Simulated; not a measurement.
The calculation used an electronic-structure code, DFT PBE, scalar-relativistic, plane waves, PAW. Several structures of SiMo3 from a search were relaxed, and the powder pattern of one of them was computed from 10° to 70° in 2θ (λ = 1.5406 Å).

Cu Kα1 powder pattern (kinematic, no thermal factors).
2θ (°) (relative intensity): 18.89 (6), 26.80 (17), 33.02 (7), 38.21 (31), 38.31 (23), 42.95 (1), 43.02 (100), 51.38 (4), 51.45 (1), 55.22 (16), 55.28 (4), 58.97 (1), 62.35 (2), 69.27 (16)

Question: Which structure gives it?
A.

```cif
data_structure
_symmetry_space_group_name_H-M 'P4/mmm'
_symmetry_Int_Tables_number 123
_cell_length_a 3.2531
_cell_length_b 3.2531
_cell_length_c 5.6849
_cell_angle_alpha 90.000
_cell_angle_beta 90.000
_cell_angle_gamma 90.000
_cell_volume 60.16
loop_
_atom_site_label
_atom_site_type_symbol
_atom_site_symmetry_multiplicity
_atom_site_Wyckoff_symbol
_atom_site_fract_x
_atom_site_fract_y
_atom_site_fract_z
_atom_site_occupancy
Si1 Si 1 a 0.00000 0.00000 0.00000 1
Mo1 Mo 2 h 0.50000 0.50000 0.23509 1
Mo2 Mo 1 b 0.00000 0.00000 0.50000 1
```

B.

```cif
data_structure
_symmetry_space_group_name_H-M 'Pm-3n'
_symmetry_Int_Tables_number 223
_cell_length_a 4.9064
_cell_length_b 4.9064
_cell_length_c 4.9064
_cell_angle_alpha 90.000
_cell_angle_beta 90.000
_cell_angle_gamma 90.000
_cell_volume 118.11
loop_
_atom_site_label
_atom_site_type_symbol
_atom_site_symmetry_multiplicity
_atom_site_Wyckoff_symbol
_atom_site_fract_x
_atom_site_fract_y
_atom_site_fract_z
_atom_site_occupancy
Si1 Si 2 a 0.50000 0.50000 0.50000 1
Mo1 Mo 6 c 0.00000 0.50000 0.75000 1
```

C.

```cif
data_structure
_symmetry_space_group_name_H-M 'P6_3/mmc'
_symmetry_Int_Tables_number 194
_cell_length_a 5.4216
_cell_length_b 5.4216
_cell_length_c 4.7067
_cell_angle_alpha 90.000
_cell_angle_beta 90.000
_cell_angle_gamma 120.000
_cell_volume 119.81
loop_
_atom_site_label
_atom_site_type_symbol
_atom_site_symmetry_multiplicity
_atom_site_Wyckoff_symbol
_atom_site_fract_x
_atom_site_fract_y
_atom_site_fract_z
_atom_site_occupancy
Si1 Si 2 c 0.33333 0.66667 0.25000 1
Mo1 Mo 6 h 0.66571 0.83285 0.75000 1
```

Answer: C. Its strongest line, at 2θ = 43.02°, has d = λ/(2 sin θ) = 2.101 Å and is the (2 0 1) reflection of the conventional P6_3/mmc cell with a = 5.422 Å, c = 4.707 Å. The others have their strongest lines at 41.1° (Pm-3n); 42.2° (P4/mmm). In energy it lies 231 meV/atom above the lowest of those shown.

These are computed cells and needn't be stable.

Timing: 3 of the runs behind this (PBE cell relaxation; inputs of 4 to 8 atoms) took 53 to 86 s of wall time each, on one thread of Intel Xeon at 2.7 GHz. Launch command: `dft run input.yaml --threads 1 --pin off --max-ram 2560MiB --backend cpu --events-out ev --progress --plain --runs-dir out`. The hosts were shared, so the times are rough. The program was a development build.
